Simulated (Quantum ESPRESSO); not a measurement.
# BP (F-43m): from the cell to the phonon bands, part 3 of 5

How does BP (F-43m) vibrate, and is this structure a minimum?

Quantum ESPRESSO 7.5; DFT PBE, scalar-relativistic, plane waves, PseudoDojo norm-conserving pseudopotentials.

So far. Step 8 (Density of states): At 300 K the heat capacity has reached 59 % of the Dulong-Petit value. Step 9 (Modes with the sum rule): The rule moves no optical mode by more than 0.1 cm⁻¹.

### Step 10. Check by a frozen phonon

The atoms are moved along one mode, by 0.015 Å at most in any Cartesian component, and the restoring forces give its frequency without the response code: a check of the response kernel of this functional.

Contents of frozen.in:

```
&control
   calculation = 'scf'
   prefix = 'x'
   outdir = './tmp'
   pseudo_dir = './pseudo'
   tprnfor = .true.
/
&system
   ibrav = 2
   celldm(1) = 8.59309855
   nat = 2
   ntyp = 2
   ecutwfc = 84.0
   occupations = 'fixed'
   nbnd = 6
/
&electrons
   conv_thr = 1.0d-11
   mixing_beta = 0.7
   electron_maxstep = 100
/
ATOMIC_SPECIES
 B      10.8100  B.upf
 P      30.9738  P.upf
ATOMIC_POSITIONS crystal
 B     -0.003298681   0.003298681  -0.003298681
 P      0.251151143   0.248848857   0.251151143
K_POINTS automatic
 12 12 12 0 0 0
```

Launch:

```bash
> OMP_NUM_THREADS=1 mpirun -n 4 pw.x -nk 4 -in frozen.in > frozen.out
```

Numbers of over 12 decimals in the logs are rounded to 6 here.

The program printed:

```text
[banner, memory and clock lines left out]
Program PWSCF v.7.5

     G-vector sticks info

     bravais-lattice index     =            2
     lattice parameter (alat)  =       8.5931  a.u.
     unit-cell volume          =     158.6315 (a.u.)^3
     number of atoms/cell      =            2
     number of atomic types    =            2
     number of electrons       =         8.00
     number of Kohn-Sham states=            6
     kinetic-energy cutoff     =      84.0000  Ry
     charge density cutoff     =     336.0000  Ry
     scf convergence threshold =      1.0E-11
     mixing beta               =       0.7000
     number of iterations used =            8  plain     mixing
     Exchange-correlation= PBE
                           (   1   4   3   4   0   0   0)

     celldm(1)=   8.593099  celldm(2)=   0.000000  celldm(3)=   0.000000
     celldm(4)=   0.000000  celldm(5)=   0.000000  celldm(6)=   0.000000

     crystal axes: (cart. coord. in units of alat)
               a(1) = (  -0.500000   0.000000   0.500000 )
               a(2) = (   0.000000   0.500000   0.500000 )
               a(3) = (  -0.500000   0.500000   0.000000 )

     reciprocal axes: (cart. coord. in units 2 pi/alat)
               b(1) = ( -1.000000 -1.000000  1.000000 )
               b(2) = (  1.000000  1.000000  1.000000 )
               b(3) = ( -1.000000  1.000000 -1.000000 )

     PseudoPot. # 1 for B  read from file:
     ./pseudo/B.upf
     Pseudo is Norm-conserving + core correction, Zval =  3.0
     Using radial grid of 1534 points,  4 beta functions with:
                l(1) =   0
                l(2) =   0
                l(3) =   1
                l(4) =   1

     PseudoPot. # 2 for P  read from file:
     ./pseudo/P.upf
     Pseudo is Norm-conserving + core correction, Zval =  5.0
     Using radial grid of 1298 points,  6 beta functions with:
                l(1) =   0
                l(2) =   0
                l(3) =   1
                l(4) =   1
                l(5) =   2
                l(6) =   2

     atomic species   valence    mass     pseudopotential
     B                 3.00    10.81000     B ( 1.00)
     P                 5.00    30.97380     P ( 1.00)

      4 Sym. Ops. (no inversion) found

   Cartesian axes

     site n.     atom                  positions (alat units)
         1        B      tau(   1) = (   0.0032987   0.0000000   0.0000000  )
         2        P      tau(   2) = (  -0.2511511   0.2500000   0.2500000  )

     number of k points=   280

     Number of k-points >= 100: set verbosity='high' to print them.

     Dense  grid:    16529 G-vectors     FFT dimensions: (  36,  36,  36)

     Initial potential from superposition of free atoms

     starting charge       7.9996, renormalised to       8.0000
     Starting wfcs are    8 randomized atomic wfcs

     per-process dynamical memory:    28.6 Mb

     Self-consistent Calculation

     iteration #  1     ecut=    84.00 Ry     beta= 0.70
     Davidson diagonalization with overlap
     ethr =  1.00E-02,  avg # of iterations =  4.3

     total energy              =     -19.76147010 Ry
     estimated scf accuracy    <       0.14279619 Ry

     iteration #  2     ecut=    84.00 Ry     beta= 0.70
     Davidson diagonalization with overlap
     ethr =  1.78E-03,  avg # of iterations =  2.0

     total energy              =     -19.79015452 Ry
     estimated scf accuracy    <       0.01949707 Ry

     iteration #  3     ecut=    84.00 Ry     beta= 0.70
     Davidson diagonalization with overlap
     ethr =  2.44E-04,  avg # of iterations =  2.6

     total energy              =     -19.79328576 Ry
     estimated scf accuracy    <       0.00047412 Ry

     iteration #  4     ecut=    84.00 Ry     beta= 0.70
     Davidson diagonalization with overlap
     c_bands:  1 eigenvalues not converged
     c_bands:  1 eigenvalues not converged
     ethr =  5.93E-06,  avg # of iterations =  7.2

     total energy              =     -19.79348405 Ry
     estimated scf accuracy    <       0.00014991 Ry

     iteration #  5     ecut=    84.00 Ry     beta= 0.70
     Davidson diagonalization with overlap
     c_bands:  1 eigenvalues not converged
     ethr =  1.87E-06,  avg # of iterations =  2.9

     total energy              =     -19.79352249 Ry
     estimated scf accuracy    <       0.00000614 Ry

     iteration #  6     ecut=    84.00 Ry     beta= 0.70
     Davidson diagonalization with overlap
     ethr =  7.67E-08,  avg # of iterations =  1.9

     total energy              =     -19.79352362 Ry
     estimated scf accuracy    <       0.00000014 Ry

     iteration #  7     ecut=    84.00 Ry     beta= 0.70
     Davidson diagonalization with overlap
     ethr =  1.71E-09,  avg # of iterations =  3.6

     total energy              =     -19.79352374 Ry
     estimated scf accuracy    <       0.00000001 Ry

     iteration #  8     ecut=    84.00 Ry     beta= 0.70
     Davidson diagonalization with overlap
     ethr =  1.74E-10,  avg # of iterations =  2.4

     total energy              =     -19.79352375 Ry
     estimated scf accuracy    <          4.3E-11 Ry

     iteration #  9     ecut=    84.00 Ry     beta= 0.70
     Davidson diagonalization with overlap
     ethr =  5.42E-13,  avg # of iterations =  6.3

     total energy              =     -19.79352375 Ry
     estimated scf accuracy    <          9.4E-11 Ry

     iteration # 10     ecut=    84.00 Ry     beta= 0.70
     Davidson diagonalization with overlap
     ethr =  5.42E-13,  avg # of iterations =  2.1

     End of self-consistent calculation

     Number of k-points >= 100: set verbosity='high' to print the bands.

     highest occupied, lowest unoccupied level (ev):     9.3131   10.4094

!    total energy              =     -19.79352375 Ry
     estimated scf accuracy    <          6.6E-14 Ry

     The total energy is the sum of the following terms:
     one-electron contribution =       6.51579281 Ry
     hartree contribution      =       1.26694974 Ry
     xc contribution           =      -6.63639074 Ry
     ewald contribution        =     -20.93987556 Ry

     convergence has been achieved in  10 iterations

     Forces acting on atoms (cartesian axes, Ry/au):

     atom    1 type  1   force =    -0.01483331    0.00000000   -0.00000000
     atom    2 type  2   force =     0.01483331   -0.00000000    0.00000000

     Total force =     0.020977     Total SCF correction =     0.000000

     XML data file, charge density, pseudopotentials, collected wavefunctions
```

The job ended after 9.6 s (4 MPI ranks of AMD EPYC 9R14 (Zen 4), shared host).

Read from the output:

```
gap on the k-mesh              : 1.096 eV
frequency from the forces      : 799.8 cm⁻¹
frequency from linear response : 800 cm⁻¹
```

The forces give 799.8 cm⁻¹ against 800.0 cm⁻¹ from linear response after the sum rule.

### Step 11. Sum rules set otherwise (asr crystal)

The rule can be imposed in more than one way; the choices should agree where the raw error is small.

Contents of dynmat.in:

```
&input
   fildyn = 'x.dyn1'
   asr = 'crystal'
   fileig = 'dynmat.eig'
   lperm = .true.
/
```

Launch:

```bash
> dynmat.x -in dynmat.in > dynmat.out
```

The program printed:

```text
[banner, memory and clock lines left out]
Program DYNMAT v.7.5

     Reading Dynamical Matrix from file x.dyn1
     ...Force constants read
     ...epsilon and Z* read
     Acoustic Sum Rule: || Z*(ASR) - Z*(orig)|| =    4.186218E-03
     Acoustic Sum Rule: ||dyn(ASR) - dyn(orig)||=    4.153700E-06
     A direction for q was not specified:TO-LO splitting will be absent

     Polarizability (A^3 units)
     multiply by 0.269193 for Clausius-Mossotti correction
        15.235030   -0.000000    0.000000
        -0.000000   15.235030    0.000000
         0.000000   -0.000000   15.235030

     IR activities are in (D/A)^2/amu units

# mode   [cm-1]    [THz]      IR
    1     -0.00   -0.0000    0.0000
    2     -0.00   -0.0000    0.0000
    3      0.00    0.0000    0.0000
    4    799.95   23.9819    0.7216
    5    799.95   23.9819    0.7216
    6    799.95   23.9819    0.7216

Electronic dielectric permittivity tensor (relative, adimensional)
         9.144424   -0.000000    0.000000
        -0.000000    9.144424    0.000000
         0.000000   -0.000000    9.144424

 ... with zone-center polar mode contributions
         9.246742    0.000000   -0.000000
         0.000000    9.246742   -0.000000
        -0.000000   -0.000000    9.246742
```

The job ended after 0.64 s (1 thread).

Zone-centre frequencies as printed; negative means imaginary. Modes:

| mode | frequency (cm⁻¹) |
| --- | --- |
| 1 | 0 |
| 2 | 0 |
| 3 | 0 |
| 4 | 800 |
| 5 | 800 |
| 6 | 800 |

Against the first rule no mode moves by more than 0.1 cm⁻¹.

### Step 12. Sum rules set otherwise (asr no)

Without the rule the raw error of the acoustic modes shows.

Contents of dynmat.in:

```
&input
   fildyn = 'x.dyn1'
   asr = 'no'
   fileig = 'dynmat.eig'
   lperm = .true.
/
```

Launch:

```bash
> dynmat.x -in dynmat.in > dynmat.out
```

The program printed:

```text
[banner, memory and clock lines left out]
Program DYNMAT v.7.5

     Reading Dynamical Matrix from file x.dyn1
     ...Force constants read
     ...epsilon and Z* read
     A direction for q was not specified:TO-LO splitting will be absent

     Polarizability (A^3 units)
     multiply by 0.269193 for Clausius-Mossotti correction
        15.235030   -0.000000    0.000000
        -0.000000   15.235030    0.000000
         0.000000   -0.000000   15.235030

     IR activities are in (D/A)^2/amu units

# mode   [cm-1]    [THz]      IR
    1     -0.84   -0.0251    0.0000
    2     -0.84   -0.0251    0.0000
    3     -0.84   -0.0251    0.0000
    4    799.95   23.9819    0.7240
    5    799.95   23.9819    0.7240
    6    799.95   23.9819    0.7240

Electronic dielectric permittivity tensor (relative, adimensional)
         9.144424   -0.000000    0.000000
        -0.000000    9.144424    0.000000
         0.000000   -0.000000    9.144424

 ... with zone-center polar mode contributions
         9.247079    0.000000    0.000000
         0.000000    9.247079    0.000000
         0.000000    0.000000    9.247079
```

Wall time 0.64 s (1 thread).

Zone-centre frequencies as printed; negative means imaginary. Modes:

| mode | frequency (cm⁻¹) |
| --- | --- |
| 1 | -0.84 |
| 2 | -0.84 |
| 3 | -0.84 |
| 4 | 800 |
| 5 | 800 |
| 6 | 800 |

Against the first rule no mode moves by more than 0.9 cm⁻¹.

### Step 13. The LO-TO splitting (1 0 0)

A longitudinal polar mode sets up a macroscopic field that stiffens it; the term hangs on the direction from which q goes to zero.

Contents of dynmat.in:

```
&input
   fildyn = 'x.dyn1'
   asr = 'simple'
   fileig = 'dynmat.eig'
   q(1) = 1.0
   q(2) = 0.0
   q(3) = 0.0
/
```

Launch:

```bash
> dynmat.x -in dynmat.in > dynmat.out
```

The program printed:

```text
[banner, memory and clock lines left out]
Program DYNMAT v.7.5

     Reading Dynamical Matrix from file x.dyn1
     ...Force constants read
     ...epsilon and Z* read

     Polarizability (A^3 units)
     multiply by 0.269193 for Clausius-Mossotti correction
        15.235030   -0.000000    0.000000
        -0.000000   15.235030    0.000000
         0.000000   -0.000000   15.235030

     IR activities are in (D/A)^2/amu units

# mode   [cm-1]    [THz]      IR
    1     -0.00   -0.0000    0.0000
    2      0.00    0.0000    0.0000
    3      0.00    0.0000    0.0000
    4    799.95   23.9819    0.7216
    5    799.95   23.9819    0.7216
    6    804.41   24.1157    0.7216
```

Elapsed: 0.63 s, on 1 thread.

Numbers from this step:

```
highest mode moved by the LO-TO term : 804.4 cm⁻¹
```

Zone-centre frequencies as printed; negative means imaginary. Modes:

| mode | frequency (cm⁻¹) |
| --- | --- |
| 1 | 0 |
| 2 | 0 |
| 3 | 0 |
| 4 | 800 |
| 5 | 800 |
| 6 | 804.4 |

The field moves one mode, from 800 to 804 cm⁻¹; the others stay.

### Step 14. The dispersion under another sum rule (asr crystal)

The sum rule corrects the force constants themselves, so it can shift branches at any wavevector, low ones most.

Contents of matdyn.in:

```
&input
   asr = 'crystal'
   flfrc = 'x.fc'
   flfrq = 'x.freq'
   flvec = 'x.modes'
   q_in_band_form = .true.
   q_in_cryst_coord = .true.
/
8
  0.0000000   0.0000000   0.0000000   8  ! GAMMA
  0.0000000   0.5000000   0.5000000   8  ! X
 -0.0000000   0.6250000   0.3750000   1  ! U
 -0.3750000   0.3750000   0.0000000   8  ! K
  0.0000000   0.0000000   0.0000000   8  ! GAMMA
 -0.0000000   0.5000000   0.0000000   8  ! L
 -0.2500000   0.5000000   0.2500000   8  ! W
  0.0000000   0.5000000   0.5000000   1  ! X
```

Launch:

```bash
> matdyn.x -in matdyn.in > matdyn.out
```

The program printed:

```text
[banner, memory and clock lines left out]
Program MATDYN v.7.5

 mass for atomic type   1 not given; uses mass from file x.fc
 mass for atomic type   2 not given; uses mass from file x.fc
 Norm of the difference between old and new effective charges:    3.968e-17

 Norm of the difference between old and new force-constants:   5.19212e-07
```

Wall time 0.64 s (1 thread).

At the labelled points the branches move by no more than 0.1 cm⁻¹.

### Step 15. A changed mass

Force constants don't depend on the masses, so an isotope effect costs no new response.

Contents of matdyn.in:

```
&input
   asr = 'simple'
   flfrc = 'x.fc'
   flfrq = 'x.freq'
   flvec = 'x.modes'
   q_in_band_form = .true.
   q_in_cryst_coord = .true.
   amass(1) = 21.62
   amass(2) = 30.974
/
8
  0.0000000   0.0000000   0.0000000   8  ! GAMMA
  0.0000000   0.5000000   0.5000000   8  ! X
 -0.0000000   0.6250000   0.3750000   1  ! U
 -0.3750000   0.3750000   0.0000000   8  ! K
  0.0000000   0.0000000   0.0000000   8  ! GAMMA
 -0.0000000   0.5000000   0.0000000   8  ! L
 -0.2500000   0.5000000   0.2500000   8  ! W
  0.0000000   0.5000000   0.5000000   1  ! X
```

Launch:

```bash
> matdyn.x -in matdyn.in > matdyn.out
```

The program printed:

```text
[banner, memory and clock lines left out]
Program MATDYN v.7.5
```

It took 0.63 s on 1 thread.

Matdyn.x, sum rule simple. The phonon branches at the labelled points (cm⁻¹):

| point | branch 1 | branch 2 | branch 3 | branch 4 | branch 5 | branch 6 |
| --- | --- | --- | --- | --- | --- | --- |
| Γ | 0 | 0 | 0 | 635 | 635 | 638 |
| halfway | 215 | 215 | 326 | 583 | 583 | 624 |
| X | 285 | 285 | 525 | 548 | 548 | 552 |
| halfway | 285 | 314 | 502 | 522 | 548 | 573 |
| U | 282 | 376 | 458 | 482 | 550 | 590 |
| jump to K | 282 | 376 | 458 | 482 | 550 | 590 |
| halfway | 193 | 253 | 322 | 591 | 596 | 606 |
| Γ | 0 | 0 | 0 | 635 | 635 | 638 |
| halfway | 160 | 160 | 311 | 610 | 610 | 615 |
| L | 202 | 202 | 500 | 538 | 598 | 598 |
| halfway | 260 | 312 | 467 | 494 | 573 | 594 |
| W | 348 | 367 | 435 | 467 | 558 | 575 |
| halfway | 312 | 317 | 486 | 505 | 557 | 571 |
| X | 285 | 285 | 525 | 548 | 548 | 552 |

The phonon branches as a text plot (rows in cm⁻¹):

```
    625 |*********               ************
    598 |    *    *      **********         ************
    572 |     **** ** ***   ****               *     ***********
    545 |         **********  **                ****       ******
    519 |            ****   **                      **        ***
    492 |          **  ****                      *******    ***
    465 |                ***                    *     * *****
    439 |         *        *                   *       *****
    412 |                   **
    386 |       **        **                 **
    359 |                *  ****                        *****
    332 |     **        *       *                      * * **
    306 |             **      **            *         * *    ***
    279 |         **********                         * *       **
    253 |    *  **          **  ***                   *
    226 |     **              **           *        **
    199 |                       *****          *****
    173 |  ***                           **  **
    146 |                        **         *
    120 |  **                      **      *
     93 | *                        ***  ***
     66 | *                          *
     40 |                               *
     13 |*                            **
         Γ           X  U|K            Γ         L        W     X
```

The top of the path falls from 805 to 638 cm⁻¹, a ratio of 0.79; a mode of that atom alone would give 0.71.

### Step 16. Self-consistent run for the response, volume × 0.97

Bonds stiffen under compression, so frequencies follow the volume; the atoms are not relaxed anew.

Contents of scf.in:

```
&control
   calculation = 'scf'
   prefix = 'x'
   outdir = './tmp'
   pseudo_dir = './pseudo'
   tprnfor = .true.
   tstress = .true.
/
&system
   ibrav = 2
   celldm(1) = 8.50629364
   nat = 2
   ntyp = 2
   ecutwfc = 84.0
   occupations = 'fixed'
   nbnd = 6
/
&electrons
   conv_thr = 1.0d-12
   mixing_beta = 0.7
   electron_maxstep = 100
/
ATOMIC_SPECIES
 B      10.8100  B.upf
 P      30.9738  P.upf
ATOMIC_POSITIONS crystal
 B      0.000000000   0.000000000   0.000000000
 P      0.250000000   0.250000000   0.250000000
K_POINTS automatic
 12 12 12 0 0 0
```

Launch:

```bash
> OMP_NUM_THREADS=1 mpirun -n 4 pw.x -nk 4 -in scf.in > scf.out
```

The program printed:

```text
[banners, grids, parts of the stress and lines that vanish by symmetry left out]
[banner, memory and clock lines left out]
Program PWSCF v.7.5

[...]
kinetic-energy cutoff     =      84.0000  Ry
     charge density cutoff     =     336.0000  Ry
     scf convergence threshold =      1.0E-12
[...]
Exchange-correlation= PBE
                           (   1   4   3   4   0   0   0)
[...]
24 Sym. Ops. (no inversion) found
[...]
number of k points=    72
[...]
End of self-consistent calculation
[...]
highest occupied, lowest unoccupied level (ev):     9.5732   10.7867
!    total energy              =     -19.79298342 Ry
[...]
convergence has been achieved in  12 iterations
[...]
atom    1 type  1   force =     0.00000000    0.00000000    0.00000000
     atom    2 type  2   force =     0.00000000    0.00000000    0.00000000
     Total force =     0.000000     Total SCF correction =     0.000000
[...]
total   stress  (Ry/bohr**3)                   (kbar)     P=       52.06
[...]
XML data file, charge density, pseudopotentials, collected wavefunctions
```

Wall time 4 s (4 MPI ranks); 15 s of CPU time.

Read from the output:

```
volume per atom   : 11.40 Å³
pressure          : 5.206 GPa
gap on the k-mesh : 1.213 eV
```

(Part 3 of 5 ends here.)

[Host names and launcher messages were left out of these logs when they were recorded.]

[Logs are printed without paths, hosts, clocks, repeated set-up lines and the standing remarks that a program may print on its own settings, such as how far it seeks lower states.]

[Hosts, paths, dates, database ids (printed as entryN), source tags and the programs' standing remarks are cut or masked in the printed files.]
